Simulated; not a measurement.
input.yaml

```yaml
crystal:
  lattice:
    - [2.4836719104, 0.0, 0.0]
    - [-1.2418359552, 2.1509229691, 0.0]
    - [0.0, 0.0, 8.01639149]
  atoms:
    - { symbol: Mn, position: [1.0, 1.0, 1.0], spin: 0.366 }
    - { symbol: Mn, position: [1.0, 1.0, 0.5], spin: 0.366 }
    - { symbol: Mn, position: [0.3333333333, 0.6666666667, 0.25], spin: -0.316 }
    - { symbol: Mn, position: [0.6666666667, 0.3333333333, 0.75], spin: -0.316 }
hamiltonian:
  xc: pbe
  pseudopotentials:
    kind: paw
    paw:
      Mn: "pseudopotentials/Mn.paw"
basis:
  ecutwfc: 420
  fft_grid_basis: typed
kpoints:
  mp_grid: { grid: [16, 16, 5], shift: [0, 0, 0] }
magnetization:
  spin_polarized: true
scf:
  occupations: { method: fermi_dirac, width: 0.05 }
  lower_state_search: "off"
output:
  stress: true
```

Output

```
Engine: dft, x86_64-unknown-linux-gnu
Pseudopotentials: kind: paw
Pseudopotential: Mn, paw, valence charge 15, recommended cutoff 420 eV (normal) 
Functional definition: PBE
  parameter kappa = 0.804
  parameter beta = 0.06672455060314922
  exchange = pbe_x(kappa = kappa, mu = beta*pi^2/3)
  correlation = pbe_c(beta = beta)
Crystal: 4 atoms, lattice volume = 42.825 Å³
Basis set: ecut = 420 eV, 813 PW (Γ)
Bands: 37, of which v1, the nominal top of the filled ones, is band 30 counted from 1 (29 counted from 0)
Symmetry: 24 space group operations
Space group: P63/mmc (ITA 194), of the structure as read, at distance tolerance 3.5e-5 Å
Magnetic group: BNS 194.263 (UNI 1493), of the structure as read, at distance tolerance 3.5e-5 Å
k-points: 90 of 1280
Non-local potential: Mn, projectors of the file, l = 0: 3, l = 1: 2, l = 2: 3, l = 3: 1
PAW form: soft (Blöchl's): semilocal exchange-correlation on the pseudo side does not see the compensation charge
PAW one-centre angular grid: Mn, 590 points (default); XC on 64 Gauss nodes
Initial density: superposition of atomic densities (chi_scale 0.1, normalization cell)
Starting moments: Σ|m| = 1.364 μB on 4 of 4 sites
Initial wavefunctions: pseudopotential atomic-orbital guess
Functional: x = pbe(κ = 0.804, μ = 0.2195149727645171), c = pbe(β = 0.06672455060314922)
SCF iter   1: F=—  HF=-15596.562293 eV  |F-HF|=—  |Δ(HF+E_count)|=         —  Δρ=6.72e-2 (↑6.72e-2 ↓6.58e-2)  dr2=5.13e0  dr2_m=4.65e-2  M=0.059 μB ∫|m|=0.947 μB  β_m=0.30  ethr=3.10e-3  ⟨swp⟩=3.8  Hψ=20344  notcnv=0
SCF iter   2: F=—  HF=-15595.424580 eV  |F-HF|=—  |Δ(HF+E_count)|=    1.14e0  Δρ=2.88e-2 (↑2.88e-2 ↓2.68e-2)  dr2=9.51e-1  dr2_m=1.65e-2  M=0.053 μB ∫|m|=0.987 μB  β_m=0.30  ethr=3.10e-3  ⟨swp⟩=2.9  Hψ=11985  notcnv=0  defer=79
SCF iter   3: F=—  HF=-15595.204606 eV  |F-HF|=—  |Δ(HF+E_count)|=   2.20e-1  Δρ=2.85e-2 (↑2.35e-2 ↓2.85e-2)  dr2=1.42e0  dr2_m=4.78e-3  M=0.067 μB ∫|m|=1.030 μB  β_m=0.30  ethr=1.59e-3  ⟨swp⟩=2.7  Hψ=10477  notcnv=0  defer=78
SCF iter   4: F=—  HF=-15595.170740 eV  |F-HF|=—  |Δ(HF+E_count)|=   3.39e-2  Δρ=1.69e-2 (↑1.69e-2 ↓1.35e-2)  dr2=4.24e-1  dr2_m=3.94e-3  M=0.038 μB ∫|m|=1.019 μB  β_m=0.30  ethr=1.59e-3  ⟨swp⟩=2.2  Hψ=8717  notcnv=0  defer=63
SCF iter   5: F=—  HF=-15595.160125 eV  |F-HF|=—  |Δ(HF+E_count)|=   1.06e-2  Δρ=2.90e-3 (↑1.93e-3 ↓2.90e-3)  dr2=1.10e-3  dr2_m=2.11e-3  M=0.050 μB ∫|m|=1.016 μB  β_m=0.30  ethr=7.07e-4  ⟨swp⟩=3.3  Hψ=10431  notcnv=0  defer=55
SCF iter   6: F=—  HF=-15595.163599 eV  |F-HF|=—  |Δ(HF+E_count)|=   3.47e-3  Δρ=2.17e-3 (↑2.02e-3 ↓2.17e-3)  dr2=1.25e-3  dr2_m=1.26e-3  M=0.051 μB ∫|m|=1.014 μB  β_m=0.30  ethr=1.83e-6  ⟨swp⟩=2.0  Hψ=12023  notcnv=0  defer=55
SCF iter   7: F=—  HF=-15595.165886 eV  |F-HF|=—  |Δ(HF+E_count)|=   2.29e-3  Δρ=1.50e-3 (↑1.49e-3 ↓1.50e-3)  dr2=2.33e-4  dr2_m=7.95e-4  M=0.052 μB ∫|m|=1.011 μB  β_m=0.30  ethr=1.83e-6  ⟨swp⟩=2.8  Hψ=12053  notcnv=0  defer=55
...
SCF iter  19: F=—  HF=-15595.166837 eV  |F-HF|=—  |Δ(HF+E_count)|=   3.14e-6  Δρ=7.16e-5 (↑7.16e-5 ↓7.01e-5)  dr2=1.09e-7  dr2_m=1.93e-6  M=0.080 μB ∫|m|=1.032 μB  β_m=0.07  ethr=5.16e-10  ⟨swp⟩=2.3  Hψ=11635  notcnv=0  defer=56
SCF iter  20: F=—  HF=-15595.166838 eV  |F-HF|=—  |Δ(HF+E_count)|=   1.18e-6  Δρ=6.80e-5 (↑6.51e-5 ↓6.80e-5)  dr2=2.92e-8  dr2_m=1.72e-6  M=0.080 μB ∫|m|=1.036 μB  β_m=0.20  ethr=1.67e-10  ⟨swp⟩=6.3  Hψ=28236  notcnv=0
SCF iter  21: F=—  HF=-15595.166846 eV  |F-HF|=—  |Δ(HF+E_count)|=   8.11e-6  Δρ=6.21e-5 (↑6.04e-5 ↓6.21e-5)  dr2=5.91e-9  dr2_m=1.47e-6  M=0.081 μB ∫|m|=1.057 μB  β_m=0.20  ethr=4.86e-11  ⟨swp⟩=5.3  Hψ=27946  notcnv=0
SCF iter  22: F=—  HF=-15595.166863 eV  |F-HF|=—  |Δ(HF+E_count)|=   1.70e-5  Δρ=5.14e-5 (↑4.90e-5 ↓5.14e-5)  dr2=2.15e-7  dr2_m=9.10e-7  M=0.084 μB ∫|m|=1.107 μB  β_m=0.31  ethr=9.85e-12  ⟨swp⟩=5.8  Hψ=29862  notcnv=0
SCF iter  23: F=—  HF=-15595.166879 eV  |F-HF|=—  |Δ(HF+E_count)|=   1.50e-5  Δρ=4.52e-5 (↑3.17e-5 ↓4.52e-5)  dr2=5.59e-7  dr2_m=4.70e-7  M=0.088 μB ∫|m|=1.165 μB  β_m=0.70  ethr=9.85e-12  ⟨swp⟩=4.6  Hψ=23615  notcnv=0
SCF iter  24: F=—  HF=-15595.166889 eV  |F-HF|=—  |Δ(HF+E_count)|=   1.09e-5  Δρ=2.72e-5 (↑2.72e-5 ↓1.51e-5)  dr2=5.14e-7  dr2_m=6.68e-8  M=0.094 μB ∫|m|=1.258 μB  β_m=0.67  ethr=9.85e-12  ⟨swp⟩=5.2  Hψ=25136  notcnv=0
SCF iter  25: F=—  HF=-15595.166889 eV  |F-HF|=—  |Δ(HF+E_count)|=   1.63e-8  Δρ=7.84e-5 (↑7.84e-5 ↓6.59e-5)  dr2=1.13e-5  dr2_m=2.64e-8  M=0.093 μB ∫|m|=1.245 μB  β_m=0.42  ethr=9.85e-12  ⟨swp⟩=3.3  Hψ=17977  notcnv=0  recentre
SCF iter  26: F=—  HF=-15595.166889 eV  |F-HF|=—  |Δ(HF+E_count)|=   6.38e-8  Δρ=2.22e-5 (↑1.63e-5 ↓2.22e-5)  dr2=6.49e-7  dr2_m=3.48e-8  M=0.094 μB ∫|m|=1.256 μB  β_m=0.42  ethr=9.85e-12  ⟨swp⟩=3.2  Hψ=17704  notcnv=0
iter 27 did not close the SCF: its close was put off for a magnetic moment that had not settled (scf_convergence_deferred on its scf_iter line)
SCF iter  27: F=-15595.166889 eV  HF=-15595.166889 eV  |F-HF|=7.79e-9  |Δ(HF+E_count)|=   5.05e-8  Δρ=7.31e-6 (↑7.31e-6 ↓6.77e-6)  dr2=1.56e-8  dr2_m=1.65e-8  M=0.095 μB ∫|m|=1.261 μB  β_m=0.71  ethr=9.85e-12  ⟨swp⟩=2.0  Hψ=24686  notcnv=0
iter 28 did not close the SCF: its close was put off for a magnetic moment that had not settled (scf_convergence_deferred on its scf_iter line)
SCF iter  28: F=-15595.166889 eV  HF=-15595.166889 eV  |F-HF|=2.26e-8  |Δ(HF+E_count)|=   5.98e-8  Δρ=7.37e-6 (↑7.37e-6 ↓4.37e-6)  dr2=2.79e-8  dr2_m=8.67e-9  M=0.095 μB ∫|m|=1.270 μB  β_m=0.86  ethr=9.85e-12  ⟨swp⟩=2.0  Hψ=25865  notcnv=0
SCF iter  29: F=-15595.166889 eV  HF=-15595.166889 eV  |F-HF|=2.43e-8  |Δ(HF+E_count)|=   6.68e-8  Δρ=4.81e-6 (↑2.21e-6 ↓4.81e-6)  dr2=2.58e-8  dr2_m=1.04e-9  M=0.094 μB ∫|m|=1.259 μB  ethr=9.85e-12  ⟨swp⟩=2.0  Hψ=26538  notcnv=0
SCF 1 converged in 29 iterations: F = -15595.166889 eV  dr2 = 2.58e-8
SCF converged after 29 iterations
Magnetization: 0.0940 μB (30.0470 up, 29.9530 down)
Absolute magnetization: 1.2595 μB (∫|ρ↑−ρ↓|, with the PAW one-centre terms)
Spin contamination: 0.1545 ħ² per cell (⟨S²⟩ above its minimum at these occupations)
Per-site moments (μB) at R_I (Å): [(0.32450473621416615, 1.0165105689375247), (0.3245047362141661, 1.0165105689375247), (-0.2779163934127415, 1.0165105689375247), (-0.2779163934127415, 1.0165105689375247)]
Free energy (F): -15595.166889 eV
Harris-Foulkes:  -15595.166889 eV  (|F-HF|=2.43e-8)
Internal energy: -15595.124990 eV  (E = F + TS)
E sigma→0 (E₀):  -15595.145940 eV
Entropy (-TS):   -0.041899 eV (-10.475 meV/atom)
Fermi energy:    20.351312 eV
--- Per-component energies (eV) ---
  E_band       = -623.820758
  E_kinetic    = 1234.731842
  E_local      = -6231.957178  (includes V_loc(G=0)·N_el)
  E_nonlocal   = 945.358898
  E_hartree    = 2596.428975
  E_xc         = -463.644722
  E_vxc        = -594.234744  (∫ρ·V_xc dr)
  E_paw        = -5184.761906  (= ΣΔE_a)
  E_vpaw       = -1170.577499  (= ΣTr[D̂ρ^β])
  E_aug_tail   = -0.000034  (compensation charges beyond the density's cutoff)
  E_ewald      = -8491.280866
  E_smearing   = -0.041899  (= −TS)
  E_closure    = 0.000000  (closes the sum)
  Σ components = -15595.166889   (vs F -15595.166889, Δ=0.00e0)
--- Stress (GPa, compression-positive) ---
        0.465560       0.000000       0.000000
        0.000000       0.465560       0.000000
        0.000000       0.000000       0.765492
  P = ⅓ Tr σ = 0.5655 GPa (5.655 kbar)
```

Launched by

```sh
dft run input.yaml --threads 1 --pin off --max-ram 3584MiB --backend cpu --events-out ev --progress --plain --runs-dir out
```

On 1 thread of Intel(R) Xeon(R) Platinum 8259CL CPU @ 2.50GHz (Skylake/Cascade Lake) (shared host) this took about 71 s of wall time and 70 s of CPU time.
